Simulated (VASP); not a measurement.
## SnS2 (distorted 1T (CdI2) bulk): a LDA single-point calculation in VASP

INCAR

```
EDIFF = 1E-7
ENCUT = 520
LASPH = .TRUE.
LWAVE = .FALSE.
LREAL = .FALSE.
PREC = Accurate
IBRION = -1
NBANDS = 20
NELM = 120
LCHARG = .FALSE.
ISMEAR = -1
GGA = CA
NSW = 0
SIGMA = 0.02
ISIF = 2
```

KPOINTS

```
KPOINTS created by Atomic Simulation Environment
0
Gamma
6 6 4
0 0 0
```

POSCAR

```
Sn S
 1.0000000000000000
     3.6444999999999999   -0.0609000000000000   -0.0700000000000000
    -1.8750000000000000    3.1840999999999999    0.0272000000000000
    -0.1139000000000000   -0.0146000000000000    6.1441999999999997
 Sn  S
   1   2
Cartesian
 -0.0027121700000000  0.0116891100000000  0.0080041000000000
 -0.0702011899999999  2.0451665599999997  1.5010305399999999
  1.7061098099999998  0.9698974499999999  4.5684576400000001
```

VASP ran with the recommended LDA PAW datasets (26 valence electrons in the cell).

Command

```
mpirun -np 1 vasp_std
```

From OUTCAR

```
k-points           NKPTS =     76   k-points in BZ     NKDIM =     76   number of bands    NBANDS=     20

   NELECT =      26.0000    total number of electrons

   dimension x,y,z NGX =    28 NGY =   28 NGZ =   48
   dimension x,y,z NGXF=    56 NGYF=   56 NGZF=   96

  energy-cutoff  :      520.00
  volume of cell :       70.57
      direct lattice vectors                 reciprocal lattice vectors
     3.644500000 -0.060900000 -0.070000000     0.277219256  0.163197065  0.005526830
    -1.875000000  3.184100000  0.027200000     0.005316548  0.317183928  0.000852257
    -0.113900000 -0.014600000  6.144200000     0.003134784  0.000455127  0.162814312

 k-points in reciprocal lattice and weights: KPOINTS created by Atomic Simulation Env
   0.00000000  0.00000000  0.00000000       0.007
   0.16666667  0.00000000 -0.00000000       0.014
   0.33333333  0.00000000 -0.00000000       0.014
   0.50000000  0.00000000 -0.00000000       0.007
  -0.00000000  0.16666667  0.00000000       0.014
   0.16666667  0.16666667 -0.00000000       0.014
   0.33333333  0.16666667  0.00000000       0.014
   0.50000000  0.16666667  0.00000000       0.014
   ...

 E-fermi :   4.6709

 k-point     1 :       0.0000    0.0000    0.0000
  band No.  band energies     occupation
      1     -16.7788      2.00000
      2     -16.7618      2.00000
      3     -16.7161      2.00000
      4     -16.6987      2.00000
      5     -16.6906      2.00000
      6      -9.5089      2.00000
      7      -7.5918      2.00000
      8      -1.6590      2.00000
      9       3.3378      2.00000
     10       3.7425      2.00000
     11       3.8270      2.00000
     12       3.8678      2.00000
     13       4.0618      2.00000
     14       5.7612      0.00000
     15       7.7203      0.00000
     16       9.4105      0.00000
     17       9.5290      0.00000
     18      12.5634      0.00000
     19      13.3108      0.00000
     20      13.9083      0.00000

 k-point     2 :       0.1667    0.0000   -0.0000
  band No.  band energies     occupation
      1     -16.7772      2.00000
      2     -16.7591      2.00000
      3     -16.7102      2.00000
      4     -16.7057      2.00000
      5     -16.6903      2.00000
      6      -9.1907      2.00000
      7      -7.3772      2.00000
      8      -1.5744      2.00000
      9       1.9313      2.00000
     10       2.6768      2.00000
     11       2.8488      2.00000
     12       3.8337      2.00000
     13       3.9731      2.00000
     14       6.6574      0.00000
     15       8.2791      0.00000
     16       9.4634      0.00000
     17       9.9001      0.00000
     18      12.0394      0.00000
     19      12.9842      0.00000
     20      13.6850      0.00000

 k-point     3 :       0.3333    0.0000   -0.0000
  band No.  band energies     occupation
      1     -16.8147      2.00000
      2     -16.7362      2.00000
      3     -16.7295      2.00000
      4     -16.6784      2.00000
      5     -16.6759      2.00000
      6      -8.3269      2.00000
      7      -6.9784      2.00000
      8      -1.9226      2.00000
      9       0.2191      2.00000
     10       1.5706      2.00000
     11       1.8719      2.00000
     12       3.5364      2.00000
     13       3.8015      2.00000
     14       5.8209      0.00000
     15       8.3243      0.00000
     16       9.9471      0.00000
     17      10.2729      0.00000
     18      10.7995      0.00000
     19      13.3028      0.00000
     20      14.2131      0.00000

 k-point     4 :       0.5000    0.0000   -0.0000
  band No.  band energies     occupation
      1     -16.8354      2.00000
      2     -16.7391      2.00000
      3     -16.7317      2.00000
      4     -16.6640      2.00000
      5     -16.6604      2.00000
      6      -7.5344      2.00000
      7      -7.0016      2.00000
      8      -2.5410      2.00000
      9      -0.3064      2.00000
     10       1.5255      2.00000
     11       1.5720      2.00000
     12       3.0139      2.00000
     13       3.6888      2.00000
     14       5.3989      0.00000
     15       8.0943      0.00000
     16       9.7721      0.00000
     17       9.9917      0.00000
     18      10.7507      0.00000
     19      14.0641      0.00000
     20      14.9711      0.00000

 k-point     5 :      -0.0000    0.1667    0.0000
  band No.  band energies     occupation
      1     -16.7859      2.00000
      2     -16.7529      2.00000
      3     -16.7115      2.00000
      4     -16.7007      2.00000
      5     -16.6920      2.00000
      6      -9.1983      2.00000
      7      -7.3773      2.00000
      8      -1.6044      2.00000
      9       1.6823      2.00000
     10       2.7318      2.00000
     11       2.9796      2.00000
     12       3.8413      2.00000
     13       4.0889      2.00000
     14       6.7601      0.00000
     15       8.4088      0.00000
     16       9.4125      0.00000
     17       9.8854      0.00000
     18      11.8753      0.00000
     19      12.9743      0.00000
     20      13.6456      0.00000

 k-point     6 :       0.1667    0.1667   -0.0000
  band No.  band energies     occupation
      1     -16.8001      2.00000
      2     -16.7440      2.00000
      3     -16.7223      2.00000
      4     -16.6938      2.00000
      5     -16.6768      2.00000
      6      -8.5926      2.00000
      7      -7.0531      2.00000
      8      -1.7585      2.00000
      9       0.8486      2.00000
     10       1.0552      2.00000
     11       2.8291      2.00000
     12       2.9784      2.00000
     13       3.8329      2.00000
     14       6.5311      0.00000
     15       9.2265      0.00000
     16       9.6310      0.00000
     17      10.1762      0.00000
     18      11.3160      0.00000
     19      11.7004      0.00000
     20      14.1198      0.00000

 k-point     7 :       0.3333    0.1667    0.0000
  band No.  band energies     occupation
      1     -16.8164      2.00000
      2     -16.7470      2.00000
      3     -16.7281      2.00000
      4     -16.6779      2.00000
      5     -16.6625      2.00000
      6      -7.6472      2.00000
      7      -6.8814      2.00000
      8      -2.5224      2.00000
      9       0.0207      2.00000
     10       0.9176      2.00000
     11       1.7098      2.00000
     12       2.7146      2.00000
     13       3.2924      2.00000
     14       5.9269      0.00000
     15       9.3467      0.00000
     16       9.8949      0.00000
     17      10.6066      0.00000
     18      10.8479      0.00000
     19      13.0223      0.00000
     20      14.3275      0.00000

 k-point     8 :       0.5000    0.1667    0.0000
  band No.  band energies     occupation
      1     -16.8137      2.00000
      2     -16.7498      2.00000
      3     -16.7259      2.00000
      4     -16.6805      2.00000
      5     -16.6629      2.00000
      6      -7.6732      2.00000
      7      -6.8851      2.00000
      8      -2.5253      2.00000
      9       0.0316      2.00000
     10       0.9443      2.00000
     11       1.6620      2.00000
     12       2.6859      2.00000
     13       3.3281      2.00000
     14       5.9654      0.00000
     15       9.3684      0.00000
     16       9.9269      0.00000
     17      10.6263      0.00000
     18      10.9416      0.00000
     19      13.2540      0.00000
     20      14.3656      0.00000

 k-point     9 :      -0.3333    0.1667    0.0000
  band No.  band energies     occupation
      1     -16.7995      2.00000
      2     -16.7469      2.00000
      3     -16.7169      2.00000
      4     -16.6986      2.00000
      5     -16.6764      2.00000
      6      -8.6194      2.00000
      7      -7.0733      2.00000
      8      -1.8010      2.00000
      9       0.8560      2.00000
     10       1.0494      2.00000
     11       2.6950      2.00000
     12       3.1072      2.00000
     13       3.8687      2.00000
     14       6.6484      0.00000
     15       9.3294      0.00000
     16       9.8126      0.00000
     17      10.2285      0.00000
     18      11.4053      0.00000
     19      11.7940      0.00000
     20      14.1967      0.00000

 k-point    10 :      -0.1667    0.1667    0.0000
  band No.  band energies     occupation
      1     -16.7924      2.00000
      2     -16.7479      2.00000
      3     -16.7090      2.00000
      4     -16.6977      2.00000
      5     -16.6966      2.00000
      6      -9.2084      2.00000
      7      -7.3868      2.00000
      8      -1.6264      2.00000
      9       1.5787      2.00000
     10       2.6750      2.00000
     11       3.0818      2.00000
     12       3.8674      2.00000
     13       4.1938      2.00000
     14       6.8018      0.00000
     15       8.5716      0.00000
     16       9.3094      0.00000
     17       9.9611      0.00000
     18      11.7946      0.00000
     19      12.9771      0.00000
     20      13.6633      0.00000

 ...

  Total       -1.2058311     -0.9875446     -2.2384611      0.6494170      0.2313068      0.5376186
  in kB      -27.3753450    -22.4197029    -50.8185978     14.7433712      5.2512358     12.2052701
  external PRESSURE =     -33.5378819 kB  Pullay stress =       0.0000000 kB

 POSITION                                       TOTAL-FORCE (eV/Angst)
 -----------------------------------------------------------------------------------
     -0.00271      0.01169      0.00800        -0.024656     -0.323786     -0.424820
     -0.07020      2.04517      1.50103         0.178213      0.248263     -0.331104
      1.70611      0.96990      4.56846        -0.153556      0.075523      0.755924
 -----------------------------------------------------------------------------------
    total drift:                                0.000163     -0.000318     -0.000108

  FREE ENERGIE OF THE ION-ELECTRON SYSTEM (eV)
  ---------------------------------------------------
  free  energy   TOTEN  =       -14.9713052064 eV

  energy  without entropy=      -14.9713052064  energy(sigma->0) =      -14.97130521
```

| Property | Result |
| --- | --- |
| gap between bands v and c on the k mesh | 0.91 eV |
| least direct gap on the k mesh | 1.59 eV |
| pressure | -3.4 GPa |
| largest force | 0.78 eV/Å |

Band v is the last that the valence electrons fill when counted band by band, and c is the next.

The run took about 78 s on one core of a shared host (Intel Xeon Platinum 8488C) and held 0.22 GiB at most.
